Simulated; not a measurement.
**CsAuBr3, a strained cell with displaced atoms**

```
CELL_PARAMETERS angstrom
0.01017 7.70729 0.04041
7.72142 0.01017 0.02272
3.84924 3.82929 -5.57101
ATOMIC_POSITIONS crystal
Au 0.01469 0.00748 0.00001
Au 0.50804 0.50777 0.99719
Br 0.21705 0.22093 0.99326
Br 0.22238 0.78383 0.98224
Br 0.78093 0.77269 0.99195
Br 0.79088 0.24618 0.97294
Br 0.70513 0.73390 0.57398
Br 0.28479 0.28988 0.44283
Cs 0.74771 0.23641 0.51453
Cs 0.25003 0.76175 0.48960
```

Single point with revPBE, no spin polarisation. Cutoff 420 eV, PAW datasets, 3×3×3 (shifted by 0, 0, 0.5 steps) k mesh, fermi-dirac filling (width 0.1 eV).

Band edges: Within 0.7 eV of the edges, the states project mainly on Br p (57 %), Au d (27 %) and Au s (12 %) below the gap and on Br p (64 %) and Au d (30 %) above it.
Forces: The largest is on Au1: 4.84 eV/Å, components (-2.11, -4.36, 0.02). It makes 159° with the line to a nearest neighbour, Br3 at 2.24 Å, pointing away from it.
Electronic structure: The gap on the k mesh is 0.93 eV; the mesh may miss the band edges, so the true gap of this level can be smaller.
Stress: The pressure is 5.1 GPa (compression positive), so with the atoms held at these fractions the cell would first expand; the forces are large, so a full relaxation may end otherwise. The principal stresses 3.8, 4.8, 6.7 GPa differ, so its shape would change too.
Formation energy: -0.77 eV an atom against the elements' usual phases (free molecules for gases, crystals otherwise, with no correction for O₂ or N₂), so it is bound against them; other compounds may still compete. Relaxing would lower it.

Origin: a strained cell with displaced atoms, so it need not be a known compound. Caveats: an odd or shifted mesh can miss the band edges, so this level's true gap may be smaller; no spin-orbit coupling, which can shift this gap by tenths of an eV; atoms or cell far from equilibrium; forces of this functional can be a tenth off on these datasets.

Cost: the run behind this (10 atoms in its input) needed 40 s on 2 threads (processor not recorded). The program was a development build.
